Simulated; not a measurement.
The calculation used DFT PBE, scalar-relativistic, plane waves, PAW. All cells share a 420 eV cutoff and Γ-centred k meshes spaced at most about 0.3 Å⁻¹ (about 0.25 or finer for metals, 2π included). No spin polarisation.

Temperature and zero-point effects are left out.

Compare these two cells of Tl2Sn2H5, each relaxed at this level.

1. Space group P4/mmm (No. 123), tetragonal, a = 4.351 Å, c = 7.866 Å. Around Tl on its first site lie 8 H at 2.99 Å (long contacts); around Tl on its second site lie 8 H at 2.88 Å and 4 H at 3.08 Å; Sn has 5 H at 2.09–2.19 Å; around H on a site of symmetry 2mm lie 2 Sn at 2.19 Å, 2 H at 2.88 Å and 4 Tl at 2.88–2.99 Å; around H on a site of symmetry 4/mmm lie 2 Sn at 2.09 Å, 8 H at 2.88 Å and 4 Tl at 3.08 Å.

2. Space group P6/mmm (No. 191), hexagonal, a = 5.368 Å, c = 6.182 Å. Tl is surrounded by 2 H at 3.09 Å, 3 Tl at 3.10 Å, 3 Sn at 3.10 Å and 6 H at 3.46 Å; Sn on its first site has 6 H at 2.68 Å, 2 Sn at 3.09 Å and 6 H at 3.10 Å; Sn on its second site has 2 Sn at 3.09 Å and 6 Tl at 3.10 Å; H on a site of symmetry mmm has 2 H at 1.55 Å, 4 H at 2.68 Å, 2 Sn at 2.68 Å and 4 Tl at 3.46 Å; H on a site of symmetry -6m2 has 3 H at 1.55 Å, 2 Tl at 3.09 Å, 3 H at 3.10 Å and 3 Sn at 3.10 Å (long contacts).

Problem. Which would you expect to be lower, and how large is the difference?

Solution. Cell 1 is lower, by 0.30 eV/atom. Cell 1 has space group P4/mmm (No. 123), 16.5 Å³/atom and no gap on its mesh; cell 2 has space group P6/mmm (No. 191), 17.1 Å³/atom and no gap. Counting H atoms around Sn and Tl (those within 1.25 times the shortest such distance or 1.15 times the sum of covalent radii; a plus sign parts nearer from farther groups; the shortest distance is added where it is long for a bond; a slash parts the counts of unlike sites), cell 1 has Tl 8 from 3.0 Å/12 from 2.9 Å, Sn 5 and cell 2 has Tl 2+6 from 3.1 Å, Sn 6+6 from 2.7 Å/24 from 4.1 Å. The denser one is the lower, and pressure would at first widen the difference. Even the lower one lies +0.37 eV/atom against the reference forms of the elements (uncorrected), so neither is stable at this level. Both come from invented guesses.

Spin–orbit coupling, which can matter for Tl, is left out. With hydrogen, zero-point motion can shift such differences by 10 meV/atom or more. Cells relaxed within their symmetry can be saddle points.
